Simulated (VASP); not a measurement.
# VASP 6.6.1 run: CsBr

INCAR

```
PREC = Accurate
EDIFF = 1E-7
LASPH = .TRUE.
ALGO = All
IBRION = -1
ISMEAR = -1
LWAVE = .FALSE.
NELM = 120
LREAL = .TRUE.
GGA = PE
NBANDS = 15
ENCUT = 520
SIGMA = 0.02
ISIF = 2
NSW = 0
LCHARG = .FALSE.
```

KPOINTS

```
KPOINTS created by Atomic Simulation Environment
0
Gamma
6 6 6
0 0 0
```

POSCAR

```
Cs Br
 1.0000000000000000
     0.0000000000000000    3.5095860931999998    3.5095860931999998
     3.5095860931999998    0.0000000000000000    3.5095860931999998
     3.5095860931999998    3.5095860931999998    0.0000000000000000
 Cs  Br
   1   1
Cartesian
  0.0000000000000000  0.0000000000000000  0.0000000000000000
  3.5095860931999998  3.5095860931999998  3.5095860931999998
```

The recommended PBE PAW datasets give the neutral cell 16 valence electrons.

Command

```
mpirun -np 1 vasp_std
```

Predict the outcome of this run.

It converged. Results: gap between bands v and c on the k mesh 4.65 eV; least direct gap on the k mesh 4.66 eV; pressure 0.8 GPa. Band v is the last that the valence electrons fill when counted band by band, and c is the next.

OSZICAR

```
N       E                     dE             d eps       ncg     rms           ort
DAV:   1     0.935785073107E+02    0.93579E+02   -0.74765E+03   240   0.945E+02
DAV:   2     0.159545275510E+01   -0.91983E+02   -0.83168E+02   240   0.151E+02
DAV:   3    -0.621216039344E+01   -0.78076E+01   -0.77786E+01   240   0.499E+01
DAV:   4    -0.628378013425E+01   -0.71620E-01   -0.71606E-01   240   0.566E+00
DAV:   5    -0.628422107472E+01   -0.44094E-03   -0.44092E-03   240   0.461E-01
SDA:   6    -0.570420871849E+01    0.58001E+00   -0.44092E-03   240   0.125E+01   0.000E+00
CGA:   7    -0.600074241834E+01   -0.29653E+00   -0.29729E+00   240   0.794E-01  -0.115E-01
CGA:   8    -0.603011764258E+01   -0.29375E-01   -0.29421E-01   240   0.207E-01  -0.265E-03
CGA:   9    -0.603774257523E+01   -0.76249E-02   -0.76312E-02   240   0.339E-02  -0.472E-04
CGA:  10    -0.603877959041E+01   -0.10370E-02   -0.10370E-02   240   0.473E-03   0.827E-06
CGA:  11    -0.603892312000E+01   -0.14353E-03   -0.14353E-03   240   0.577E-04   0.295E-07
CGA:  12    -0.603894213862E+01   -0.19019E-04   -0.18943E-04   240   0.806E-05   0.952E-06
CGA:  13    -0.603894510340E+01   -0.29648E-05   -0.29478E-05   240   0.152E-05   0.165E-06
CGA:  14    -0.603894574352E+01   -0.64011E-06   -0.66238E-06   240   0.305E-06  -0.140E-06
CGA:  15    -0.603894584585E+01   -0.10233E-06   -0.99577E-07   240   0.471E-07   0.360E-07
CGA:  16    -0.603894586689E+01   -0.21049E-07   -0.21168E-07   240   0.952E-08  -0.105E-08
   1 F= -.60389459E+01 E0= -.60389459E+01  d E =-.748487E-11
```

These settings aren't sound, so the numbers aren't properties of the crystal.

On sound settings PBE gives a gap of 4.65 eV on its mesh and a pressure of 2.4 GPa for the intended cell.

Time and hardware: the VASP run behind this (2 atoms in its input) took 17 s of wall time on one MPI rank of Intel Xeon 6975P-C. The host was shared, so the time is rough.
